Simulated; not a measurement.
## Mg7VO8: the lowest state among those tried

We look at Mg7VO8: a cell of a measured crystal with one cation replaced (not relaxed), with 16 atoms per cell. One Mg of COD entry 1000053 is replaced by V, with no charge compensation. All atoms are displaced slightly at random.

```yaml
crystal:
  lattice:
    - [0.00000, 4.21700, 4.21700]
    - [4.21700, 0.00000, 4.21700]
    - [4.21700, 4.21700, 0.00000]
  atoms:
    - { symbol: Mg, position: [0.99720, 0.00580, 0.00183] }
    - { symbol: Mg, position: [0.00033, 0.00310, 0.48633] }
    - { symbol: Mg, position: [0.00490, 0.50845, 0.99988] }
    - { symbol: Mg, position: [0.98967, 0.51491, 0.50107] }
    - { symbol: Mg, position: [0.50806, 0.99695, 0.99400] }
    - { symbol: Mg, position: [0.50630, 0.99859, 0.49661] }
    - { symbol: Mg, position: [0.50872, 0.50605, 0.98722] }
    - { symbol: V, position: [0.49806, 0.50328, 0.50259] }
    - { symbol: O, position: [0.25321, 0.25293, 0.25248] }
    - { symbol: O, position: [0.24296, 0.25374, 0.75940] }
    - { symbol: O, position: [0.25119, 0.75989, 0.24587] }
    - { symbol: O, position: [0.26168, 0.74523, 0.74993] }
    - { symbol: O, position: [0.75883, 0.25775, 0.24579] }
    - { symbol: O, position: [0.74265, 0.24562, 0.76027] }
    - { symbol: O, position: [0.75532, 0.73706, 0.25330] }
    - { symbol: O, position: [0.74432, 0.74230, 0.75949] }
```

Site labels below count the atoms in this order, from 1.

Computed with DFT, PBE, PAW, plane waves, scalar-relativistic (development build ahead of 0.2.0).

| Item | Value |
| --- | --- |
| Plane-wave cutoff | 420 eV |
| k-point mesh | 2×2×2 (Γ-centred) |
| Occupations | Fermi–Dirac smearing, 0.05 eV |
| Valence electrons | 131 |

Moments by site are taken inside atomic spheres; the rest lies between them.

A semilocal functional without U tends to delocalise d and f electrons, and can give a metal where the real compound is an insulator. Gaps of semilocal functionals run low against measured ones. With one magnetic atom in the cell its copies can only be parallel; orders in a larger cell may lie lower.

The mesh is coarse, so energy differences (and at times their sign) aren't converged.

Only collinear orders within this cell were tried; the true ground state may need a larger cell.

**Question.** Predict the lowest-energy solution among 7 converged runs.

**Answer.** Spin-polarised, site moments V8 2.07 μB, total 3.00 μB per cell, a gap of 0.53 eV on the k-mesh.

**Question.** What is the energy gained by magnetism, per atom?

**Answer.** 90.0 meV/atom (1.44 eV per cell); the unpolarised solution has no gap on the mesh and a pressure of 5.7 GPa against 6.8 GPa.

Cost: of two timed runs behind this (inputs of 16 atoms), the shorter needed 2.7 s of wall time and the longer 3.5 s, on 4 threads of Arm Neoverse V2. Launch command: `dft run input.yaml --threads 4 --pin off --max-ram 9216MiB --backend cpu --events-out ev --progress --plain --runs-dir out`. The hosts were shared with other jobs, which can slow a run.
